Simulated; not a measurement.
Computed with an electronic-structure code, DFT PBE, scalar-relativistic, plane waves, PAW. Settings: cutoff 420 eV, Γ-centred meshes spaced at most about 0.3 Å⁻¹, and about 0.25 Å⁻¹ or finer for metals (2π included), Gaussian smearing. No spin polarisation.

Each guess is relaxed in cell and atoms at zero pressure, on a coarse mesh first where it starts far from rest and then on a converged one. The steps can't lower the symmetry of the start, but it can rise. Energies are static (0 K, no zero-point motion).

Two unrelaxed guesses for Be₃OsC₂:

Guess 1.

Space group P6/mmm (No. 191). a = 4.526 Å, b = 4.526 Å, c = 3.504 Å, α = 90.00°, β = 90.00°, γ = 120.00°
```
atom  site  symmetry       x       y       z
  Be    3g       mmm  0.0000  0.5000  0.5000
  Os    1a     6/mmm  0.0000  0.0000  0.0000
   C    2c      -6m2  0.6667  0.3333  0.0000
```

Guess 2.

Space group Cmmm (No. 65). a = 4.527 Å, b = 7.571 Å, c = 3.539 Å, α = 90.00°, β = 90.00°, γ = 90.00°
```csv
atom,site,symmetry,x,y,z
Be,4i,m2m,0.5000,0.3389,0.0000
Be,2d,mmm,0.0000,0.0000,0.5000
Os,2b,mmm,0.5000,0.0000,0.0000
C,4f,..2/m,0.2500,0.2500,0.5000
```

Question: Which guess leads to the lower structure, and by how much?

Answer: Guess 1 ends lower, by 0.51 eV/atom. Guess 1: P6/mmm at 10.4 Å³/atom → P6/mmm at 7.6 Å³/atom; Guess 2: Cmmm at 10.1 Å³/atom → Cmmm at 8.2 Å³/atom. Counting C atoms around Be and Os (those within 1.25 times the shortest such distance or 1.15 times the sum of covalent radii; the shortest distance is added where it is long for a bond; a slash parts the counts of unlike sites), the end of guess 1 has Be 4, Os 6 and the end of guess 2 has Be 4/4 from 2.3 Å, Os 8 from 2.7 Å. End of guess 1. Conventional cell: a = 4.247 Å, c = 2.918 Å. Be has 4 C at 1.91 Å, 4 Be at 2.12 Å and 4 Os at 2.58 Å; Os has 6 C at 2.45 Å, 12 Be at 2.58 Å and 2 Os at 2.92 Å; around C lie 6 Be at 1.91 Å, 3 Os at 2.45 Å and 3 C at 2.45 Å. End of guess 2. Conventional cell: a = 4.004 Å, b = 8.131 Å, c = 3.023 Å. Be on a site of symmetry m2m has 4 C at 1.86 Å, 4 Be at 2.16–2.22 Å and 3 Os at 2.44–2.58 Å; Os has 10 Be at 2.44–2.58 Å, 8 C at 2.72 Å and 2 Os at 3.02 Å; around C lie 4 Be at 1.86 Å, 2 C at 2.00 Å, 2 Be at 2.27 Å and 4 Os at 2.72 Å; 1 more site not described.

Ends held by symmetry can be saddle points. Even the lowest of the cells shown lies +0.51 eV/atom against the elements. Spin–orbit coupling, which can matter for Os, is left out. Some candidate types were left out of the draw beforehand, so a known form may be missing.
